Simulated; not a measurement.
# ThTe2 (fluorite structure)

The computed numbers are results of HSE06, scalar-relativistic (no spin polarisation) in a plane-wave PAW code at 420 eV, Γ-centred 4×4×4 mesh, 0.05 eV Gaussian smearing. The datasets are the program's generated set soft_2.

```
Th Te
1.0
     0.00000    3.75692    3.75692
     3.75692    0.00000    3.75692
     3.75692    3.75692    0.00000
Th Te
1 2
Direct
  0.00000 0.00000 0.00000
  0.25000 0.25000 0.25000
  0.75000 0.75000 0.75000
```

The cell came from substitution into a structure type; whether the compound takes it is for experiment to say.

The volume is at zero pressure for this level.

The cell has space group Fm-3m (read at 0.01 Å). In it the stress is 0.00, 0.00, 0.00, 0.00, 0.00, 0.00 GPa and the largest force component 0.000 eV/Å. Each change below starts from this cell, without further relaxation. Stress is in GPa, positive in compression, in the order xx, yy, zz, yz, xz, xy; energies are counted from the cell above.

Question: One atom was moved along a Cartesian axis, and these forces appeared. Which atom, and about how far?
```
atom  Fx (eV/Å)      Fy     Fz
 Th1      0.000   0.053  0.000
 Te2      0.000  -0.088  0.000
 Te3      0.000   0.035  0.000
```

Answer: Atom 2 (Te) is moved by 0.02 Å along y; the energy changes by 0.9 meV per cell.

Question: What stress follows from an engineering strain of 1 % in zz, atoms carried along?

Answer: -0.32, -0.32, -1.17, 0.00, 0.00, 0.00 GPa; the energy changes by 3.9 meV per cell. The gap on the mesh goes from 1.22 eV to 1.19 eV.
The change of the stress over the strain gives a clamped-atom stiffness of about 117 GPa for this component, a secant value that lies under the elastic constant in tension and over it in compression, by several per cent for each per cent of strain.

Scalar-relativistic only: spin–orbit splittings of the heavy atoms' levels are missing. Pressures of hybrids are less tightly converged.

Run times: 3 timed runs behind this (HSE06 single point; inputs of 3 atoms) needed 22 s to 2.1 min of wall time each, on 4 threads (processor not recorded). The program was a development build.
